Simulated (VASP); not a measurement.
# A VASP study of GaAs (PBE): structure first, properties next, part 3 of 6

What structure and properties does PBE give GaAs, and how near are they to the measured ones? The start is a cell from a database of measured crystal structures.

VASP 6.6.1, plane waves and PAW; the level of theory is named at each step.

So far, gap on the k-mesh (eV): step 2 (full relaxation (PBE)) 0.160; step 3 (second relaxation) 0.160. The relaxed cell has a = 5.745 Å (conventional setting).

### Step 6. Density of states (PBE)

Level of this step: PBE; plane waves and PAW (Ga_d, As) (VASP).

A density of states needs more k-points than a total energy; ISMEAR = -5 takes tetrahedra, and LORBIT projects the states on the PAW spheres. The mesh is finer than in the run before.

File INCAR:

```
SYSTEM = GaAs
PREC = Accurate
ENCUT = 400
EDIFF = 1E-06
NELM = 100
ISMEAR = -5
SIGMA = 0.05
LREAL = .FALSE.
ALGO = Normal
GGA = PE
NBANDS = 21
LORBIT = 11
LWAVE = .FALSE.
LCHARG = .FALSE.
KPAR = 2
NEDOS = 2001
```

File POSCAR:

```
GaAs
1.0
    0.0000000000      2.8722583366      2.8722583366
    2.8722583366      0.0000000000      2.8722583366
    2.8722583366      2.8722583366      0.0000000000
Ga As
1 1
Direct
    0.0000000000      0.0000000000      0.0000000000
    0.2500000000      0.2500000000      0.2500000000
```

File KPOINTS:

```
Automatic mesh
0
Gamma
9 9 9
0 0 0
```

PAW data sets: Ga_d and As (PBE family, release 64).

Run with:

```console
> mpirun -np 2 vasp_std
```

Output:

```text
[... set-up lines as in an earlier step ...]
 entering main loop
       N       E                     dE             d eps       ncg     rms          rms(c)
DAV:   1     0.947454980817E+02    0.94745E+02   -0.71477E+03  1555   0.978E+02
DAV:   2     0.119221163753E+01   -0.93553E+02   -0.87224E+02  1557   0.265E+02
DAV:   3    -0.824978017960E+01   -0.94420E+01   -0.93692E+01  1724   0.615E+01
DAV:   4    -0.842127083090E+01   -0.17149E+00   -0.17142E+00  1749   0.874E+00
DAV:   5    -0.842298571419E+01   -0.17149E-02   -0.17148E-02  1730   0.876E-01    0.276E+00
DAV:   6    -0.828497210401E+01    0.13801E+00   -0.15527E-01  2194   0.565E+00    0.165E+00
DAV:   7    -0.826843111974E+01    0.16541E-01   -0.49332E-02  1721   0.126E+00    0.558E-01
DAV:   8    -0.826935569062E+01   -0.92457E-03   -0.86423E-03  1688   0.809E-01    0.950E-02
DAV:   9    -0.826975505195E+01   -0.39936E-03   -0.82840E-04  1688   0.283E-01    0.539E-02
DAV:  10    -0.826982278117E+01   -0.67729E-04   -0.56102E-05  1790   0.530E-02    0.295E-02
DAV:  11    -0.826987783072E+01   -0.55050E-04   -0.66511E-05  1600   0.459E-02    0.305E-03
DAV:  12    -0.826987817105E+01   -0.34034E-06   -0.10829E-06  1735   0.908E-03
   1 F= -.82698782E+01 E0= -.82698782E+01  d E =0.000000E+00
```

It took 10 s on 2 MPI ranks of Intel Xeon Platinum 8488C (Sapphire Rapids), shared host; peak memory 0.3 GiB.

Parts of OUTCAR (step 6):

```text
   k-points           NKPTS =     35   k-points in BZ     NKDIM =     35   number of bands    NBANDS=     21

   NELECT =      18.0000    total number of electrons

 E-fermi :   3.4968

 k-point     1 :       0.0000    0.0000    0.0000
  band No.  band energies     occupation
    ...
      5     -11.1667      2.00000
      6      -8.8998      2.00000
      7       3.4952      2.00000
      8       3.4952      2.00000
      9       3.4952      2.00000
     10       3.6580      0.00000
     11       7.2062      0.00000
     12       7.2062      0.00000
     13       7.2062      0.00000
     14      10.9340      0.00000
    ...

  Total       -0.0033983     -0.0033983     -0.0033983      0.0000000      0.0000000     -0.0000000
  in kB       -0.1148860     -0.1148860     -0.1148860      0.0000000      0.0000000     -0.0000000
  external PRESSURE =      -0.1148860 kB  Pullay stress =       0.0000000 kB

  FREE ENERGIE OF THE ION-ELECTRON SYSTEM (eV)
  ---------------------------------------------------
  free  energy   TOTEN  =        -8.2698781711 eV

  energy  without entropy=       -8.2698781711  energy(sigma->0) =       -8.26987817

[... 7 parts as in an earlier step ...]

[... 10 further parts left out ...]
```

Numbers from this step:

| Item | Value |
| --- | --- |
| irreducible k-points | 35 |
| free energy (TOTEN) | -8.270 eV |
| Fermi energy | 3.497 eV |
| pressure | -0.01149 GPa |
| gap on the k-mesh | 0.1628 eV |
| least direct gap on the k-mesh | 0.1628 eV |

The density of states has structure finer than the step of the table below, so its rows give means over 0.5 eV, whole bins alone (the curve runs from -12.0 to 8.06 eV). Peaks (eV: height): total -6.24: 2.95, -3.46: 1.91, 2.34: 1.99, 4.42: 2.18; As p -6.24: 0.426, -3.46: 0.475, -1.56: 0.512, 2.25: 0.282; Ga p -2.42: 0.285, 4.42: 0.430, 5.72: 0.343, 7.28: 0.425; Ga s -6.24: 1.09, 2.25: 0.335; As s -10.14: 1.09.

States under -12.0 eV and over 8.1 eV are left out. The density of states by energy, zero at the valence-band top; means over each step; values in states/eV/cell:

| energy (eV) | total | As p | Ga p | Ga s | As s |
| --- | --- | --- | --- | --- | --- |
| -11.5 | 0.537 | 0.00278 | 0.00791 | 0.0666 | 0.245 |
| -11.0 | 0.990 | 0.00479 | 0.0231 | 0.0922 | 0.487 |
| -10.5 | 1.58 | 0.00504 | 0.0527 | 0.0846 | 0.849 |
| -10.0 | 0.578 | 7.9e-4 | 0.0239 | 0.0105 | 0.327 |
| -9.5 | 0 | 0 | 0 | 0 | 0 |
| -9.0 | 0 | 0 | 0 | 0 | 0 |
| -8.5 | 0 | 0 | 0 | 0 | 0 |
| -8.0 | 0 | 0 | 0 | 0 | 0 |
| -7.5 | 0 | 0 | 0 | 0 | 0 |
| -7.0 | 0 | 0 | 0 | 0 | 0 |
| -6.5 | 0.904 | 0.128 | 0.0134 | 0.374 | 0.0221 |
| -6.0 | 1.44 | 0.209 | 0.0432 | 0.513 | 0.0715 |
| -5.5 | 0.578 | 0.0867 | 0.0223 | 0.184 | 0.0483 |
| -5.0 | 0.350 | 0.0544 | 0.0156 | 0.101 | 0.0370 |
| -4.5 | 0.247 | 0.0399 | 0.0121 | 0.0670 | 0.0297 |
| -4.0 | 0.164 | 0.0278 | 0.00860 | 0.0414 | 0.0216 |
| -3.5 | 0.965 | 0.237 | 0.135 | 0.0416 | 0.0207 |
| -3.0 | 1.18 | 0.306 | 0.174 | 0.0426 | 0.0194 |
| -2.5 | 1.58 | 0.452 | 0.255 | 0.0359 | 0.0163 |
| -2.0 | 1.63 | 0.503 | 0.265 | 0.0284 | 0.0131 |
| -1.5 | 1.49 | 0.505 | 0.241 | 0.0144 | 0.00639 |
| -1.0 | 1.03 | 0.376 | 0.157 | 0.00645 | 0.00305 |
| -0.5 | 0.385 | 0.152 | 0.0510 | 0.00214 | 0.00104 |
| 0.0 | 0.0471 | 0.0199 | 0.00537 | 3.9e-5 | 1.6e-5 |
| 0.5 | 0.00205 | 2.8e-4 | 4.5e-5 | 5.8e-4 | 4.1e-4 |
| 1.0 | 0.0363 | 0.00427 | 0.00246 | 0.00954 | 0.00523 |
| 1.5 | 0.318 | 0.0379 | 0.0268 | 0.0676 | 0.0339 |
| 2.0 | 1.17 | 0.156 | 0.105 | 0.203 | 0.0820 |
| 2.5 | 1.83 | 0.260 | 0.164 | 0.295 | 0.0983 |
| 3.0 | 0.936 | 0.139 | 0.0930 | 0.127 | 0.0443 |
| 3.5 | 0.763 | 0.0893 | 0.137 | 0.0588 | 0.0337 |
| 4.0 | 1.06 | 0.119 | 0.222 | 0.0525 | 0.0310 |
| 4.5 | 1.84 | 0.216 | 0.365 | 0.0618 | 0.0367 |
| 5.0 | 1.18 | 0.149 | 0.258 | 0.0285 | 0.0137 |
| 5.5 | 1.53 | 0.200 | 0.316 | 0.0271 | 0.0180 |
| 6.0 | 1.25 | 0.180 | 0.259 | 0.0236 | 0.0196 |
| 6.5 | 0.794 | 0.123 | 0.170 | 0.0138 | 0.0154 |
| 7.0 | 1.38 | 0.197 | 0.312 | 0.0227 | 0.0313 |
| 7.5 | 1.13 | 0.163 | 0.265 | 0.0162 | 0.0218 |

The gap on this mesh is 0.16 eV. In the top eV of the valence band the largest shares in the PAW spheres are As p 39 % and Ga p 14 %; in the lowest eV of the conduction band, Ga s 27 %, As s 16 % and As p 12 %. The rest lies in smaller channels or between the spheres.

### Step 7. Vibrations at Γ (PBE)

Zone-centre modes test whether the atoms sit at a minimum within this cell. IBRION = 8 takes the force constants from linear response, which needs tightly converged orbitals.

File INCAR:

```
SYSTEM = GaAs
PREC = Accurate
ENCUT = 400
EDIFF = 1E-08
NELM = 100
ISMEAR = 1
SIGMA = 0.2
LREAL = .FALSE.
ALGO = Normal
GGA = PE
NBANDS = 15
LORBIT = 11
LWAVE = .FALSE.
LCHARG = .FALSE.
KPAR = 2
IBRION = 8
ISIF = 2
```

POSCAR is that of step 6.

File KPOINTS:

```
Automatic mesh
0
Gamma
12 12 12
0 0 0
```

Run with:

```console
> mpirun -np 2 vasp_std
```

Output:

```text
[... set-up lines as in an earlier step ...]
 entering main loop
       N       E                     dE             d eps       ncg     rms          rms(c)
DAV:   1     0.746251200339E+02    0.74625E+02   -0.79719E+03  2198   0.140E+03
DAV:   2    -0.266667230088E+01   -0.77292E+02   -0.74222E+02  2454   0.281E+02
DAV:   3    -0.833840392532E+01   -0.56717E+01   -0.56517E+01  2601   0.639E+01
DAV:   4    -0.842324943562E+01   -0.84846E-01   -0.84829E-01  2605   0.880E+00
DAV:   5    -0.842448007052E+01   -0.12306E-02   -0.12306E-02  2751   0.924E-01    0.276E+00
DAV:   6    -0.828715476484E+01    0.13733E+00   -0.22240E-01  3309   0.789E+00    0.165E+00
DAV:   7    -0.827069008768E+01    0.16465E-01   -0.58565E-02  2742   0.175E+00    0.557E-01
DAV:   8    -0.827155465319E+01   -0.86457E-03   -0.97565E-03  2636   0.118E+00    0.913E-02
DAV:   9    -0.827194113401E+01   -0.38648E-03   -0.94827E-04  2622   0.399E-01    0.532E-02
DAV:  10    -0.827200747733E+01   -0.66343E-04   -0.67425E-05  2753   0.789E-02    0.290E-02
DAV:  11    -0.827206111405E+01   -0.53637E-04   -0.79229E-05  2433   0.681E-02    0.365E-03
DAV:  12    -0.827206147085E+01   -0.35680E-06   -0.12782E-06  2741   0.152E-02    0.147E-03
DAV:  13    -0.827206188062E+01   -0.40978E-06   -0.54138E-07  2615   0.532E-03    0.604E-04
DAV:  14    -0.827206187427E+01    0.63583E-08   -0.10652E-08  2159   0.121E-03
   1 F= -.82720619E+01 E0= -.82721925E+01  d E =0.391920E-03
 Linear response reoptimize wavefunctions to high precision
DAV:   1    -0.827206190533E+01   -0.31064E-07   -0.41109E-09  2589   0.542E-04
DAV:   2    -0.827206190534E+01   -0.14097E-10   -0.95382E-11  1794   0.749E-05
 Linear response DOF=           2
 Linear response progress:
  Degree of freedom:   1/  2
       N       E                     dE             d eps       ncg     rms          rms(c)
RMM:   1    -0.164425020369E+00   -0.16443E+00    0.65561E-02 10636   0.789E+00
RMM:   2    -0.163268412345E+00    0.11566E-02   -0.25016E-02 15989   0.131E+00    0.421E-02
RMM:   3    -0.163417671484E+00   -0.14926E-03   -0.32352E-03 16750   0.390E-01    0.267E-02
RMM:   4    -0.163222805889E+00    0.19487E-03   -0.16974E-03 17657   0.171E-01    0.832E-03
RMM:   5    -0.163182618174E+00    0.40188E-04   -0.72764E-05 17569   0.427E-02    0.377E-03
RMM:   6    -0.163181296906E+00    0.13213E-05   -0.20304E-05 16960   0.164E-02    0.495E-04
RMM:   7    -0.163178406514E+00    0.28904E-05    0.37070E-06 17397   0.679E-03    0.288E-04
RMM:   8    -0.163180601085E+00   -0.21946E-05    0.27875E-06 16629   0.290E-03    0.583E-05
RMM:   9    -0.163181200640E+00   -0.59956E-06   -0.35602E-07 17528   0.127E-03    0.240E-05
RMM:  10    -0.163181330338E+00   -0.12970E-06    0.70639E-07 17276   0.588E-04    0.857E-06
RMM:  11    -0.163181322755E+00    0.75829E-08    0.31569E-07 16780   0.278E-04    0.261E-06
RMM:  12    -0.163181322110E+00    0.64480E-09    0.37744E-07 17565   0.136E-04    0.315E-06
RMM:  13    -0.163181393262E+00   -0.71152E-07    0.58663E-08 17363   0.710E-05    0.123E-06
RMM:  14    -0.163181391865E+00    0.13966E-08    0.13119E-07 17812   0.395E-05    0.477E-07
RMM:  15    -0.163181402434E+00   -0.10569E-07    0.34082E-08 15221   0.245E-05    0.252E-07
RMM:  16    -0.163181405494E+00   -0.30604E-08    0.37206E-08 14461   0.176E-05    0.479E-08
 first order change of Fermi-energy  -0.24329E-04
 force on displaced ion       1 direction 1 :  -8.446  -0.000  -0.000
 Linear response progress:
  Degree of freedom:   2/  2
       N       E                     dE             d eps       ncg     rms          rms(c)
RMM:   1    -0.442117561943E-01   -0.44212E-01    0.63940E-02 18404   0.142E+00
RMM:   2    -0.434906960207E-01    0.72106E-03   -0.37622E-03 15003   0.354E-01    0.777E-02
RMM:   3    -0.434844785095E-01    0.62175E-05   -0.27188E-04 16976   0.112E-01    0.441E-02
RMM:   4    -0.437088844243E-01   -0.22441E-03   -0.33987E-05 16604   0.518E-02    0.423E-03
RMM:   5    -0.437195783669E-01   -0.10694E-04   -0.18098E-06 17262   0.151E-02    0.234E-03
RMM:   6    -0.437087824607E-01    0.10796E-04   -0.82924E-07 16449   0.500E-03    0.524E-04
RMM:   7    -0.437082302918E-01    0.55217E-06   -0.16697E-07 17100   0.173E-03    0.181E-04
RMM:   8    -0.437079634939E-01    0.26680E-06   -0.36812E-08 16387   0.737E-04    0.509E-05
RMM:   9    -0.437079519110E-01    0.11583E-07    0.98584E-09 16483   0.271E-04    0.914E-06
RMM:  10    -0.437079045501E-01    0.47361E-07   -0.14218E-10 17055   0.995E-05    0.355E-06
RMM:  11    -0.437079132182E-01   -0.86681E-08   -0.15593E-09 16914   0.423E-05    0.119E-06
 first order change of Fermi-energy   0.29626E-03
 force on displaced ion       2 direction 1 :  -8.368  -0.000  -0.000
 Linear response finished
```

Wall time 3.1 min (2 MPI ranks); peak memory 0.8 GiB.

Parts of OUTCAR (step 7):

```text
   k-points           NKPTS =     72   k-points in BZ     NKDIM =     72   number of bands    NBANDS=     15

   NELECT =      18.0000    total number of electrons

  Total        0.0084928      0.0084928      0.0084928      0.0000000      0.0000000      0.0000000
  in kB        0.2871179      0.2871179      0.2871179      0.0000000      0.0000000      0.0000000
  external PRESSURE =       0.2871179 kB  Pullay stress =       0.0000000 kB

 POSITION                                       TOTAL-FORCE (eV/Angst)
 -----------------------------------------------------------------------------------
      0.00000      0.00000      0.00000        -0.000000     -0.000000     -0.000000
      1.43613      1.43613      1.43613         0.000000      0.000000      0.000000
 -----------------------------------------------------------------------------------
    total drift:                                0.000003      0.000003      0.000003

 Eigenvectors and eigenvalues of the dynamical matrix
 ----------------------------------------------------

   1 f  =    7.543481 THz    47.397087 2PiTHz  251.623432 cm-1    31.197315 meV
             X         Y         Z           dx          dy          dz
      0.000000  0.000000  0.000000     0.000000    0.721319    0.000000
      1.436129  1.436129  1.436129     0.000000   -0.692603    0.000000

   2 f  =    7.543481 THz    47.397087 2PiTHz  251.623432 cm-1    31.197315 meV
             X         Y         Z           dx          dy          dz
      0.000000  0.000000  0.000000     0.721319    0.000000    0.000000
      1.436129  1.436129  1.436129    -0.692603    0.000000    0.000000

   3 f  =    7.543481 THz    47.397087 2PiTHz  251.623432 cm-1    31.197315 meV
             X         Y         Z           dx          dy          dz
      0.000000  0.000000  0.000000     0.000000    0.000000    0.721319
      1.436129  1.436129  1.436129     0.000000    0.000000   -0.692603

   4 f/i=    0.017582 THz     0.110469 2PiTHz    0.586463 cm-1     0.072712 meV
             X         Y         Z           dx          dy          dz
      0.000000  0.000000  0.000000    -0.692603    0.000000    0.000000
      1.436129  1.436129  1.436129    -0.721319    0.000000    0.000000

   5 f/i=    0.017582 THz     0.110469 2PiTHz    0.586463 cm-1     0.072712 meV
             X         Y         Z           dx          dy          dz
      0.000000  0.000000  0.000000     0.000000   -0.692603    0.000000
      1.436129  1.436129  1.436129     0.000000   -0.721319    0.000000

   6 f/i=    0.017582 THz     0.110469 2PiTHz    0.586463 cm-1     0.072712 meV
             X         Y         Z           dx          dy          dz
      0.000000  0.000000  0.000000     0.000000    0.000000   -0.692603
      1.436129  1.436129  1.436129     0.000000    0.000000   -0.721319

 ELASTIC MODULI CONTR FROM IONIC RELAXATION (kBar)
 Direction    XX          YY          ZZ          XY          YZ          ZX
 --------------------------------------------------------------------------------
 XX          -0.0000      0.0000      0.0000      0.0000     -0.0000     -0.0000
 YY           0.0000     -0.0000      0.0000      0.0000      0.0000      0.0000
 ZZ           0.0000      0.0000     -0.0000     -0.0000      0.0000     -0.0000
 XY           0.0000      0.0000     -0.0000   -150.7488      0.0000      0.0000
 YZ          -0.0000      0.0000      0.0000      0.0000   -150.7488      0.0000
 ZX          -0.0000      0.0000     -0.0000      0.0000      0.0000   -150.7488
 --------------------------------------------------------------------------------

[... 6 parts as in an earlier step ...]

[... 4 further parts left out ...]
```

Energies printed during the response cycles are not total energies of the cell. The gap is under twice the smearing width, so the edge states are partly filled and the run can't tell a small gap from a semimetal. Methfessel-Paxton smearing is not meant for a cell with a gap.

Numbers from this step:

| Property | Result |
| --- | --- |
| bands | 15 |
| irreducible k-points | 72 |
| pressure of the cell | 0.02871 GPa |
| largest force of the cell | 0 eV/Å |
| Fermi energy | 3.558 eV |
| gap on the k-mesh | 0.1635 eV |
| least direct gap on the k-mesh | 0.1635 eV |

Transverse limit, no LO-TO splitting. Modes at Γ, with each element's share of the kinetic energy:

| mode | frequency (cm⁻¹) | symmetry | Ga % | As % |
| --- | --- | --- | --- | --- |
| 1 | -0.6 | acoustic | 48 | 52 |
| 2 | -0.6 | acoustic | 48 | 52 |
| 3 | -0.6 | acoustic | 48 | 52 |
| 4 | 251.6 | T2 | 52 | 48 |
| 5 | 251.6 | T2 | 52 | 48 |
| 6 | 251.6 | T2 | 52 | 48 |

Displacements in mode 6 (251.6 cm⁻¹), the largest set to 1:
```
Ga1  0.00  1.00  0.00
As2  0.00 -0.93  0.00
```

The three acoustic modes lie within 0.6 cm⁻¹ of zero, and all others are real. By the characters of their eigenvectors the optical modes sort into (cm⁻¹) Raman active: T2 252; infrared active: T2 252.

(Continued in part 4 of 6.)

[Lines on the potential files, build, host, timing and source positions are cut from VASP's logs without a mark.]

[Logs are printed without paths, hosts, clocks, repeated set-up lines and the standing remarks that a program may print on its own settings, such as how far it seeks lower states.]

[Hosts, paths, dates, database ids (printed as entryN), source tags and the programs' standing remarks are cut or masked in the printed files.]

[A measured line is paired with the nearest computed mode of its activity, which favours agreement.]

[In band tables of VASP the shares of atoms and orbitals are scaled to a sum of 1 inside the atoms' spheres.]
